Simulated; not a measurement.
All numbers below come from an electronic-structure code, DFT PBE, scalar-relativistic, plane waves, PAW. Settings: cutoff 420 eV, Γ-centred meshes spaced at most about 0.3 Å⁻¹, and about 0.25 Å⁻¹ or finer for metals (2π included), Gaussian smearing. No spin polarisation.

All energies are static (0 K, no zero-point motion).

Question: Order these relaxed structures of Sn₃Br by energy, lowest first, with the energy over the lowest of them.
A.

```
Sn Br
1.0
     6.77394    0.00000    0.00000
    -3.38697    5.86641    0.00000
     0.00000    0.00000    5.75318
Sn Br
6 2
Direct
  0.16056 0.32112 0.25000
  0.16056 0.83944 0.25000
  0.67888 0.83944 0.25000
  0.83944 0.67888 0.75000
  0.83944 0.16056 0.75000
  0.32112 0.16056 0.75000
  0.33333 0.66667 0.75000
  0.66667 0.33333 0.25000
```

B.

```
Sn Br
1.0
     4.85415    0.00000    0.00000
     0.00000    4.85415    0.00000
     0.00000    0.00000    4.85415
Sn Br
3 1
Direct
  0.00000 0.50000 0.50000
  0.50000 0.50000 0.00000
  0.50000 0.00000 0.50000
  0.00000 0.00000 0.00000
```

C.

```
Sn Br
1.0
     5.73425    0.00000    0.00000
     0.00000    5.73425    0.00000
     0.00000    0.00000    5.73425
Sn Br
3 1
Direct
  0.50000 0.00000 0.00000
  0.00000 0.50000 0.00000
  0.00000 0.00000 0.50000
  0.00000 0.00000 0.00000
```

Answer: A (0 meV/atom), B (34 meV/atom), C (749 meV/atom). Forms: A P6_3/mmc; B Pm-3m; C anti-ReO3 type, Pm-3m. Counting Sn atoms around Br (those within 1.25 times the shortest such distance or 1.15 times the sum of covalent radii; the shortest distance is added where it is long for a bond): A has Br 12 from 3.4 Å; B has Br 12 from 3.4 Å; C has Br 6. All come from invented guesses. The lowest form computed isn't among them: it has space group P6/mmm (No. 191), 29.6 Å³/atom and lies 89 meV/atom below the best shown. Even the lowest of the cells shown lies +0.08 eV/atom against the elements.

In Pm-3m at 28.6 Å³/atom, Pm-3m at 47.1 Å³/atom an odd number of electrons in the primitive cell allows no gap without spin; a larger cell or a magnetic state could open one. Cells relaxed within their symmetry can be saddle points. Some types were kept out of the candidates beforehand, so the set may lack a known form.
